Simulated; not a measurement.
**Relaxing sodium (dhcp)**

Level of theory: DFT, RPBE, plane waves (420 eV) with PAW, scalar-relativistic. The PAW files were generated under PBE, with cores re-solved for the functional.

k-point mesh 10×10×3, Fermi-Dirac smearing 0.1 eV, no spin polarisation. Cell and atoms relax.

Starting structure:

```yaml
crystal:
  lattice:
    - [3.7640418302, 0.0, 0.0]
    - [-1.8820209151, 3.2597558458, 0.0]
    - [0.0, 0.0, 12.2933606174]
  atoms:
    - { symbol: Na, position: [0.0, 0.0, 0.0] }
    - { symbol: Na, position: [0.0, 0.0, 0.5] }
    - { symbol: Na, position: [0.3333333333, 0.6666666667, 0.25] }
    - { symbol: Na, position: [0.6666666667, 0.3333333333, 0.75] }
hamiltonian:
  xc: rpbe
  pseudopotentials:
    kind: paw
    paw:
      Na: "pseudopotentials/Na.paw"
basis:
  ecutwfc: 420
  fft_grid_basis: typed
kpoints:
  mp_grid: { grid: [10, 10, 3], shift: [0, 0, 0] }
magnetization:
  spin_polarized: false
scf:
  occupations: { method: fermi_dirac, width: 0.1 }
relax:
  max_steps: 60
  f_tol: 0.01
  cell: {}
output:
  write_density: true
  write_potential: true
  elf: true
  volumetric_format: npy
```

Problem. What cell does the relaxation end in?

Solution. P6_3/mmc with a = 3.829 Å, c = 12.449 Å (c/a = 3.251); 39.51 Å³ per atom against 37.71 at the start (4.8 %).

Problem. How much energy does the relaxation gain?

Solution. 2.1 meV per atom.

Path of the relaxation (the plane waves are chosen anew near the end, which can shift the energy a little):

```json
{"step": "0", "E − E(final) (meV/atom)": "2.10", "V (Å³/atom)": "37.709", "P (GPa)": "0.37", "max force (eV/Å)": "0.000"}
{"step": "1", "E − E(final) (meV/atom)": "1.29", "V (Å³/atom)": "38.109", "P (GPa)": "0.28", "max force (eV/Å)": "0.000"}
{"step": "2", "E − E(final) (meV/atom)": "0.02", "V (Å³/atom)": "39.509", "P (GPa)": "0.02", "max force (eV/Å)": "0.000"}
{"step": "3", "E − E(final) (meV/atom)": "0.00", "V (Å³/atom)": "39.509", "P (GPa)": "0.01", "max force (eV/Å)": "0.000"}
```

Run time: the RPBE relaxation behind this (4 atoms in its input) needed 4.3 s of wall time on 2 threads (processor not recorded). The program was a development build.
